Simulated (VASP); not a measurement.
# Te2Pt in VASP: further runs

The runs below take Te2Pt through single point, with PBE+D3(BJ).

Program: VASP 6.6.1. These are calculated values, not measurements. Logs are shortened: lines on timing, memory, paths and dates and some standing lists are left out, and cuts for length are marked.

### Step 1. The slab as given

The cell holds a slab with vacuum, 3 atoms: a = 3.973 Å, b = 3.973 Å, c = 32.000 Å, α = 90.00°, β = 90.00°, γ = 120.00°.

The cell was built by a generator and needn't be a form met in nature.

### Step 2. Single point, PBE+D3(BJ)

File INCAR:

```
SYSTEM = Te2Pt
ALGO = Fast
DIPOL = 0.5 0.5 0.500
EDIFF = 1E-6
ENCUT = 520
GGA = PE
IDIPOL = 3
ISIF = 2
ISMEAR = 0
IVDW = 12
LASPH = .TRUE.
LCHARG = .FALSE.
LDIPOL = .TRUE.
LREAL = .FALSE.
LWAVE = .FALSE.
NBANDS = 18
NELM = 100
PREC = Accurate
SIGMA = 0.1
```

File KPOINTS:

```
k-points
0
G
  15 15 1
  0 0 0
```

File POSCAR:

```
Te2Pt
1.0
    3.9733046888      0.0000000000      0.0000000000
   -1.9866523444      3.4409827975      0.0000000000
    0.0000000000      0.0000000000     32.0000000000
Pt Te
1 2
Direct
    0.0000000000      0.0000000000      0.5000000000
    0.3333333333      0.6666666667      0.5440119380
    0.6666666667      0.3333333333      0.4559880620
```

Potentials or basis: VASP PAW PBE potentials, release 64 (Pt, Te).

The run is started by

```
$ cat potpaw_PBE.64/Pt/POTCAR potpaw_PBE.64/Te/POTCAR > POTCAR
$ mpirun -np 1 vasp_std > vasp.out
```

OUTCAR:

```text
SYSTEM = Te2Pt
   EDIFF = 1E-6
   ENCUT = 520
   GGA = PE
   ISIF = 2
   ISMEAR = 0
   IVDW = 12
   LASPH = .TRUE.
   LREAL = .FALSE.
   NELM = 100
   PREC = Accurate
 IVDW          = 12

 ion  position               nearest neighbor table
   1  0.000  0.000  0.500-   2 2.69   3 2.69   3 2.69   2 2.69   3 2.69   2 2.69
   2  0.333  0.667  0.544-   1 2.69   1 2.69   1 2.69   3 3.63   3 3.63   3 3.63
   3  0.667  0.333  0.456-   1 2.69   1 2.69   1 2.69   2 3.63   2 3.63   2 3.63

  LATTYP: Found a hexagonal cell.
 ALAT       =     3.9733046888
 C/A-ratio  =     8.0537493362

  Lattice vectors:

 A1 = (   3.9733046888,   0.0000000000,   0.0000000000)
 A2 = (  -1.9866523444,   3.4409827975,   0.0000000000)
 A3 = (   0.0000000000,   0.0000000000,  32.0000000000)

Analysis of symmetry for initial positions (statically):
=====================================================================
 Subroutine PRICEL returns:
 Original cell was already a primitive cell.

 Routine SETGRP: Setting up the symmetry group for a
 hexagonal supercell.

 Subroutine GETGRP returns: Found 12 space group operations
 (whereof 12 operations were pure point group operations)
 out of a pool of 24 trial point group operations.

The static configuration has the point symmetry D_3d.

Analysis of symmetry for dynamics (positions and initial velocities):
=====================================================================
 Subroutine PRICEL returns:
 Original cell was already a primitive cell.

 Routine SETGRP: Setting up the symmetry group for a
 hexagonal supercell.

 Subroutine GETGRP returns: Found 12 space group operations
 (whereof 12 operations were pure point group operations)
 out of a pool of 24 trial point group operations.

The dynamic configuration has the point symmetry D_3d.

 Subroutine INISYM returns: Found 12 space group operations
 (whereof 12 operations are pure point group operations),
 and found     1 'primitive' translations

----------------------------------------------------------------------------------------

                                     Primitive cell

  volume of cell :     437.5063

  direct lattice vectors                    reciprocal lattice vectors
     3.973304689  0.000000000  0.000000000     0.251679667  0.145307323  0.000000000
    -1.986652344  3.440982797  0.000000000     0.000000000  0.290614647  0.000000000
     0.000000000  0.000000000 32.000000000     0.000000000  0.000000000  0.031250000

  length of vectors
     3.973304689  3.973304689 32.000000000     0.290614647  0.290614647  0.031250000

  position of ions in fractional coordinates (direct lattice)
     0.000000000  0.000000000  0.500000000
     0.333333333  0.666666667  0.544011938
     0.666666667  0.333333333  0.455988062

  ion indices of the primitive-cell ions
   primitive index   ion index
                 1           1
                 2           2
                 3           3

----------------------------------------------------------------------------------------

 KPOINTS: k-points

Automatic generation of k-mesh.
 Grid dimensions read from file:
 generate k-points for:   15   15    1

 Generating k-lattice:

  Cartesian coordinates                     Fractional coordinates (reciprocal lattice)
     0.016778644  0.009687155  0.000000000     0.066666667  0.000000000  0.000000000
     0.000000000  0.019374310  0.000000000     0.000000000  0.066666667  0.000000000
     0.000000000  0.000000000  0.031250000     0.000000000  0.000000000  1.000000000

  Length of vectors
     0.019374310  0.019374310  0.031250000

  Shift w.r.t. Gamma in fractional coordinates (k-lattice)
     0.000000000  0.000000000  0.000000000

 Subroutine IBZKPT returns following result:
 ===========================================

 Found     27 irreducible k-points:

 Following reciprocal coordinates:
            Coordinates               Weight
  0.000000  0.000000  0.000000      1.000000
  0.066667 -0.000000  0.000000      6.000000
  0.133333  0.000000  0.000000      6.000000
  0.200000  0.000000  0.000000      6.000000
  0.266667  0.000000  0.000000      6.000000
  0.333333  0.000000  0.000000      6.000000
[... 16 lines left out ...]
  0.333333  0.200000  0.000000     12.000000
  0.400000  0.200000  0.000000      6.000000
 [... further k-points ...]
   k-points           NKPTS =     27   k-points in BZ     NKDIM =     27   number of bands    NBANDS=     18
   number of dos      NEDOS =    301   number of ions     NIONS =      3
   total plane-waves  NPLWV = 216000
   dimension x,y,z NGX =    30 NGY =   30 NGZ =  240
   dimension x,y,z NGXF=    60 NGYF=   60 NGZF=  480
   ions per type =               1   2
   NGX,Y,Z   is equivalent  to a cutoff of  12.55, 12.55, 12.47 a.u.
   NGXF,Y,Z  is equivalent  to a cutoff of  25.10, 25.10, 24.94 a.u.
 SYSTEM =  Te2Pt
   PREC   = accura    normal or accurate (medium, high low for compatibility)
   ISTART =      0    job   : 0-new  1-cont  2-samecut
   ICHARG =      2    charge: 1-file 2-atom 10-const
   ISPIN  =      1    spin polarized calculation?
   LNONCOLLINEAR =      F non collinear calculations
   LSORBIT =      F    spin-orbit coupling
   LASPH  =      T    aspherical Exc in radial PAW
   ENCUT  =  520.0 eV  38.22 Ry    6.18 a.u.   7.39  7.39 59.50*2*pi/ulx,y,z
   NELM   =    100;   NELMIN=  2; NELMDL= -5     # of ELM steps
   EDIFF  = 0.1E-05   stopping-criterion for ELM
   LREAL  =      F    real-space projection
   EDIFFG = 0.1E-04   stopping-criterion for IOM
   NSW    =      0    number of steps for IOM
   IBRION =     -1    ionic relax: 0-MD 1-quasi-New 2-CG
   NFREE  =      0    steps in history (QN), initial steepest desc. (CG)
   ISIF   =      2    stress and relaxation
   ISYM   =      2    0-nonsym 1-usesym 2-fastsym
   POTIM  = 0.5000    time-step for ionic-motion
   TEBEG  =    0.0;   TEEND  =   0.0 temperature during run
   PSTRESS=    0.0 pullay stress
   NELECT =      22.0000    total number of electrons
   NUPDOWN=      -1.0000    fix difference up-down
   EMIN   =  10.00;   EMAX   =-10.00  energy-range for DOS
   EFERMI =   0.00;   METHOD = LEGACY
   ISMEAR =     0;   SIGMA  =   0.10  broadening in eV -4-tet -1-fermi 0-gaus
   EFERMI_NEDOS =   21; number of points for ismear=-14 and -15
   IALGO  =     68    algorithm
   IMIX   =      4    mixing-type and parameters
     AMIX     =   0.40;   BMIX     =  1.00
     AMIX_MAG =   1.60;   BMIX_MAG =  1.00
  volume/ion in A,a.u.               =     145.84       984.15
  Fermi-wavevector in a.u.,A,eV,Ry     =   0.604256  1.141878  4.967831  0.365125
  Thomas-Fermi vector in A             =   1.657541
   LORBIT       =      0    0 simple, 1 ext, 2 COOP (PROOUT), +10 PAW based schemes
   GGA     = PE    functional components
   LHFCALC =     F    Hartree Fock is set to
   AEXX    =    0.0000 exact exchange contribution
   IVDW    =    12    specifies the selected vdW correction
   LEPSILON=     F    determine dielectric tensor
   LRPA    =     F    only Hartree local field effects (RPA)
 non-spin polarized calculation
 RMM-DIIS sequential band-by-band and
 Gauss-broadening in eV      SIGMA  =   0.10
  energy-cutoff  :      520.00
  volume of cell :      437.51
 maximum number of plane-waves:     11885
 NGX is ok and might be reduce to    30
   NGX = 15   NGY = 15   NGZ =119

 dipolmoment           0.000000      0.000000      0.000000 electrons x Angstroem

 number of electron      22.0000002 magnetization

 dipolmoment           0.000000      0.000000     -0.000000 electrons x Angstroem

 Free energy of the ion-electron system (eV)
  ---------------------------------------------------
  ext. energy  EPLUGINS =         0.00000000
  ---------------------------------------------------
  free energy    TOTEN  =       -13.47735158 eV

  energy without entropy =      -13.47735156  energy(sigma->0) =      -13.47735157

 E-fermi :  -2.1653     XC(G=0):  -2.2487

 val. band max:       -2.4987737635   @ k =   0.0000   0.0000   0.0000
 cond. band min:      -1.8161458023   @ k =   0.2667   0.2667   0.0000
 fundamental gap:      0.6826279612
 Fermi energy:        -2.1652819214

 k-point     1 :       0.0000    0.0000    0.0000
  band No.  band energies     occupation
      1     -15.4602      2.00000
      2     -13.5057      2.00000
      3      -7.7359      2.00000
      4      -7.6446      2.00000
      5      -7.6446      2.00000
      6      -5.9291      2.00000
[... 10 lines left out ...]
     17       2.1679      0.00000
     18       2.5615      0.00000

 k-point     2 :       0.0667   -0.0000    0.0000
  band No.  band energies     occupation
      1     -15.4111      2.00000
      2     -13.5021      2.00000
      3      -7.6939      2.00000
      4      -7.6601      2.00000
      5      -7.6210      2.00000
      6      -5.9697      2.00000
[... 10 lines left out ...]
     17       2.2317      0.00000
     18       2.6402      0.00000

 k-point     3 :       0.1333    0.0000    0.0000
  band No.  band energies     occupation
      1     -15.2663      2.00000
      2     -13.4930      2.00000
      3      -7.7004      2.00000
      4      -7.5645      2.00000
      5      -7.5550      2.00000
      6      -6.1121      2.00000
[... 10 lines left out ...]
     17       2.4175      0.00000
     18       2.6962      0.00000

 k-point     4 :       0.2000    0.0000    0.0000
  band No.  band energies     occupation
      1     -15.0352      2.00000
      2     -13.4827      2.00000
      3      -7.7311      2.00000
      4      -7.4630      2.00000
      5      -7.3754      2.00000
      6      -6.4129      2.00000
[... 375 lines left out ...]
      4      -7.5422      2.00000
      5      -7.0844      2.00000
      6      -6.4974      2.00000
[... 10 lines left out ...]
     17       4.2585      0.00000
     18       4.3008      0.00000

 k-point    23 :       0.3333    0.2000    0.0000
  band No.  band energies     occupation
      1     -13.7710      2.00000
      2     -13.5228      2.00000
      3      -8.3637      2.00000
      4      -7.5175      2.00000
      5      -7.0479      2.00000
      6      -6.3846      2.00000
[... 10 lines left out ...]
     17       4.3958      0.00000
     18       4.5829      0.00000

 k-point    24 :       0.4000    0.2000    0.0000
  band No.  band energies     occupation
      1     -13.6150      2.00000
      2     -13.5949      2.00000
      3      -8.4845      2.00000
      4      -7.5178      2.00000
      5      -7.0157      2.00000
      6      -6.3491      2.00000
[... 10 lines left out ...]
     17       4.3809      0.00000
     18       4.6243      0.00000

 [... further k-points ...]

------------------------ aborting loop because EDIFF is reached ----------------------------------------

 vacuum level on the upper side and lower side of the slab       (xc-potential included)        -0.156        -0.156

 Edisp (eV)   -1.03675

 E8    (eV) :    -0.5064

  FORCE on cell =-STRESS in cart. coord.  units (eV):
  Direction    XX          YY          ZZ          XY          YZ          ZX
  --------------------------------------------------------------------------------------
  -------------------------------------------------------------------------------------
  Total      -0.10251    -0.10251    -0.07667    -0.00000    -0.00000     0.00000
  in kB      -0.37541    -0.37541    -0.28078    -0.00000    -0.00000     0.00000
  external pressure =       -0.34 kB  Pullay stress =        0.00 kB

 VOLUME and BASIS-vectors are now :
 -----------------------------------------------------------------------------
  energy-cutoff  :      520.00
  volume of cell :      437.51
      direct lattice vectors                 reciprocal lattice vectors
     3.973304689  0.000000000  0.000000000     0.251679667  0.145307323  0.000000000
    -1.986652344  3.440982797  0.000000000     0.000000000  0.290614647  0.000000000
     0.000000000  0.000000000 32.000000000     0.000000000  0.000000000  0.031250000

 POSITION                                       TOTAL-FORCE (eV/Angst)
 -----------------------------------------------------------------------------------
      0.00000      0.00000     16.00000         0.000000      0.000000      0.000000
     -0.00000      2.29399     17.40838         0.000000     -0.000000     -0.021099
      1.98665      1.14699     14.59162        -0.000000      0.000000      0.021099
 -----------------------------------------------------------------------------------
    total drift:                               -0.000000      0.000000     -0.000000

  FREE ENERGIE OF THE ION-ELECTRON SYSTEM (eV)
  ---------------------------------------------------
  free  energy   TOTEN  =       -14.5141057394 eV

  energy  without entropy=      -14.5141057214  energy(sigma->0) =      -14.51410573

 vacuum level on the upper side and lower side of the slab         2.060         2.060
```

It took 4.2 min on 1 thread of Intel Xeon Platinum 8488C (Sapphire Rapids), shared host; peak memory 0.61 GiB.

Results:

* Free energy: -14.5141 eV
* Largest force: 0.021 eV/Å
* Band gap on the k mesh: 0.68 eV, indirect (least direct gap 1.14 eV)
* Dispersion energy per atom: -0.346 eV

Forces in eV/Å, atoms in the order of the input:
```
Pt   0.000  0.000  0.000
Te   0.000  0.000 -0.021
Te   0.000  0.000  0.021
```

Levels at points of the mesh, in eV from the valence-band top:
| k point | band 7 | band 8 | band 9 | band 10 | band 11 | band 12 | band 13 | band 14 | band 15 | band 16 |
| --- | --- | --- | --- | --- | --- | --- | --- | --- | --- | --- |
| (0.00, 0.00, 0.00) | -3.43 | -2.04 | -0.80 | 0.00 | 0.00 | 2.35 | 2.35 | 3.75 | 4.02 | 4.51 |

Caveat: spin-orbit coupling is left out, which moves the levels of the heavy elements.

### Step 3. Single point, PBE+D3(BJ)

This run uses another cell than the first one, of 129.09 Å³/atom, 0.885 times its volume.

File INCAR:

```
PREC = Accurate
ENCUT = 520
EDIFF = 1E-7
ISMEAR = 0
SIGMA = 0.1
LREAL = False
LASPH = True
NELM = 80
ALGO = Fast
ISIF = 2
LWAVE = False
LCHARG = False
LDIPOL = True
IDIPOL = 3
DIPOL = 0.5 0.5 0.500
GGA = PE
IVDW = 12
NBANDS = 18
```

File KPOINTS:

```
regular mesh
0
Gamma
  15 15 1
```

File POSCAR:

```
Te2Pt
1.0
    3.7382265600      0.0000000000      0.0000000000
   -1.8691132800      3.2373991661      0.0000000000
    0.0000000000      0.0000000000     32.0000000000
Pt Te
1 2
Direct
    0.0000000000      0.0000000000      0.5000000000
    0.3333333333      0.6666666667      0.5495409094
    0.6666666667      0.3333333333      0.4504590906
```

Potentials or basis: VASP PAW PBE potentials, release 64 (Pt, Te).

The run is started by

```
$ cat potpaw_PBE.64/Pt/POTCAR potpaw_PBE.64/Te/POTCAR > POTCAR
$ mpirun -np 1 vasp_std > vasp.out
```

OUTCAR:

```text
PREC = Accurate
   ENCUT = 520
   EDIFF = 1E-7
   ISMEAR = 0
   LREAL = False
   LASPH = True
   NELM = 80
   ISIF = 2
   GGA = PE
   IVDW = 12
 IVDW          = 12

 ion  position               nearest neighbor table
   1  0.000  0.000  0.500-   2 2.68   3 2.68   3 2.68   2 2.68   3 2.68   2 2.68
   2  0.333  0.667  0.550-   1 2.68   1 2.68   1 2.68
   3  0.667  0.333  0.450-   1 2.68   1 2.68   1 2.68

  LATTYP: Found a hexagonal cell.
 ALAT       =     3.7382265600
 C/A-ratio  =     8.5602088280

  Lattice vectors:

 A1 = (   3.7382265600,   0.0000000000,   0.0000000000)
[... 707 lines left out ...]
  --------------------------------------------------------------------------------------
  -------------------------------------------------------------------------------------
  Total       2.33177     2.33177    -0.68443     0.00000     0.00000    -0.00000
  in kB       9.64682     9.64682    -2.83157     0.00000     0.00000    -0.00000
  external pressure =        5.49 kB  Pullay stress =        0.00 kB

 VOLUME and BASIS-vectors are now :
 -----------------------------------------------------------------------------
  energy-cutoff  :      520.00
  volume of cell :      387.27
      direct lattice vectors                 reciprocal lattice vectors
     3.738226560  0.000000000  0.000000000     0.267506526  0.154444965  0.000000000
    -1.869113280  3.237399166  0.000000000     0.000000000  0.308889929  0.000000000
     0.000000000  0.000000000 32.000000000     0.000000000  0.000000000  0.031250000

 POSITION                                       TOTAL-FORCE (eV/Angst)
 -----------------------------------------------------------------------------------
      0.00000      0.00000     16.00000        -0.000000      0.000000      0.000000
     -0.00000      2.15827     17.58531        -0.000000     -0.000000     -0.210082
      1.86911      1.07913     14.41469         0.000000      0.000000      0.210082
 -----------------------------------------------------------------------------------
    total drift:                               -0.000000     -0.000000      0.000000

  FREE ENERGIE OF THE ION-ELECTRON SYSTEM (eV)
  ---------------------------------------------------
  free  energy   TOTEN  =       -14.2707576564 eV

  energy  without entropy=      -14.2615521846  energy(sigma->0) =      -14.26615492

 vacuum level on the upper side and lower side of the slab         2.436         2.436
```

OSZICAR:

```text
N       E                     dE             d eps       ncg     rms          rms(c)
DAV:   1     0.160499466404E+03    0.16050E+03   -0.64227E+03   972   0.839E+02
DAV:   2     0.330553085117E+01   -0.15719E+03   -0.14766E+03  1584   0.142E+02
DAV:   3    -0.132965605881E+02   -0.16602E+02   -0.16436E+02  1238   0.574E+01
[... 15 lines left out ...]
RMM:  19    -0.131337922274E+02   -0.77121E-05   -0.44240E-07  1007   0.172E-03    0.429E-04
RMM:  20    -0.131337923592E+02   -0.13178E-06   -0.48393E-08   835   0.865E-04    0.319E-04
RMM:  21    -0.131337930721E+02   -0.71290E-06   -0.18080E-08   732   0.577E-04    0.234E-04
RMM:  22    -0.131337936982E+02   -0.62616E-06   -0.13779E-08   784   0.550E-04    0.757E-05
RMM:  23    -0.131337937885E+02   -0.90282E-07   -0.30255E-09   609   0.378E-04
   1 F= -.14270758E+02 E0= -.14266155E+02  d E =-.920547E-02
```

Run time: 4.3 min. Hardware: 1 thread of Intel Xeon Platinum 8488C (Sapphire Rapids), shared host; peak memory 0.57 GiB.

Results:

```yaml
Free_energy: -14.2708 eV
Largest_force: 0.210 eV/Å
Band_gap_on_the_k_mesh: none (metal or under the smearing width)
Dispersion_energy_per_atom: -0.379 eV
```

Forces in eV/Å, atoms in the order of the input:
```
Pt   0.000  0.000  0.000
Te   0.000  0.000 -0.210
Te   0.000  0.000  0.210
```
